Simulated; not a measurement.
## 93Nb fingerprints of the forms of LiNbO3

All values are calculated (DFT, r2SCAN, plane waves and PAW, scalar-relativistic, 500 eV cutoff), not measured. Q(93Nb) = -320.0 mb, I = 9/2. The cells come from the COD, with the atoms relaxed (PBE, cell held). Calculated pressures reach 5 GPa in size and forces 0.3 eV/Å in them. Spin–orbit coupling is left out.

(1) A calculated 93Nb parameter set reads: |C_Q| = 2.54 MHz, η = 0.00. Which structure does it belong to?
A.
LiNbO3
```cif
data_LiNbO3
_symmetry_space_group_name_H-M 'R-3:H'
_symmetry_Int_Tables_number 148
_cell_length_a 5.2120
_cell_length_b 5.2120
_cell_length_c 14.3560
_cell_angle_alpha 90.000
_cell_angle_beta 90.000
_cell_angle_gamma 120.000
loop_
_atom_site_label
_atom_site_type_symbol
_atom_site_symmetry_multiplicity
_atom_site_Wyckoff_symbol
_atom_site_fract_x
_atom_site_fract_y
_atom_site_fract_z
Li Li 6 c 0.0000 0.0000 0.6435
Nb Nb 6 c 0.0000 0.0000 0.8560
O O 18 f 0.3615 0.9841 0.4223
```
B.
LiNbO3
```cif
data_LiNbO3
_symmetry_space_group_name_H-M 'R-3c:H'
_symmetry_Int_Tables_number 167
_cell_length_a 5.1378
_cell_length_b 5.1378
_cell_length_c 13.4987
_cell_angle_alpha 90.000
_cell_angle_beta 90.000
_cell_angle_gamma 120.000
loop_
_atom_site_label
_atom_site_type_symbol
_atom_site_symmetry_multiplicity
_atom_site_Wyckoff_symbol
_atom_site_fract_x
_atom_site_fract_y
_atom_site_fract_z
Li Li 6 a 0.0000 0.0000 0.2500
Nb Nb 6 b 0.0000 0.0000 0.0000
O O 18 e 0.0382 0.3333 0.0833
```

Results:

(1) B. LiNbO3 in R-3c gives |C_Q| = 2.54 MHz, η = 0.00; there Nb has 6 O at 1.98 Å. LiNbO3 in R-3 gives |C_Q| = 58.5 MHz, η = 0.00; there Nb has 6 O at 1.89–2.14 Å.

Time and hardware: of two timed runs behind this (inputs of 10 atoms), the shorter took 9 s of wall time and the longer 9.2 s, on 4 threads of Arm Neoverse V1 or Intel Xeon Platinum 8488C (Sapphire Rapids). Launch command: `dft run input.yaml --threads 4 --pin off --max-ram 8192MiB --backend cpu --events-out ev --progress --plain --runs-dir out`. The hosts were shared with other jobs. The program was a development build.
